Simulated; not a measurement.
## Structure optimisation: mercury, beta-Sn type

Method: DFT, PBE, plane waves (420 eV) with PAW, scalar-relativistic.

k-point mesh 12×12×8, Fermi-Dirac smearing 0.1 eV, no spin polarisation. Cell and atoms relax.

Starting structure:

```
Hg
1.0
    -2.80988    2.80988    1.53419
     2.80988   -2.80988    1.53419
     2.80988    2.80988   -1.53419
Hg
2
Direct
  0.00000 0.00000 0.00000
  0.75000 0.25000 0.50000
```

Q: What cell does the relaxation end in?

A: C2/c with a = 3.244 Å, b = 8.266 Å, c = 4.427 Å, β = 102.23°; 29.00 Å³ per atom against 24.23 at the start (19.7 %).

The cell has left the beta-Sn structure type; it ends in C2/c.

Q: How much energy does the relaxation gain?

A: 69.3 meV per atom.

The k-point mesh keeps fewer symmetry operations than the starting structure has, so the cell can leave it.

Cost: the PBE relaxation behind this (2 atoms in its input) took 6.7 min of wall time on one thread of Intel Xeon Platinum 8259CL (Skylake/Cascade Lake). The host was shared, so the time is rough. The program was a development build.
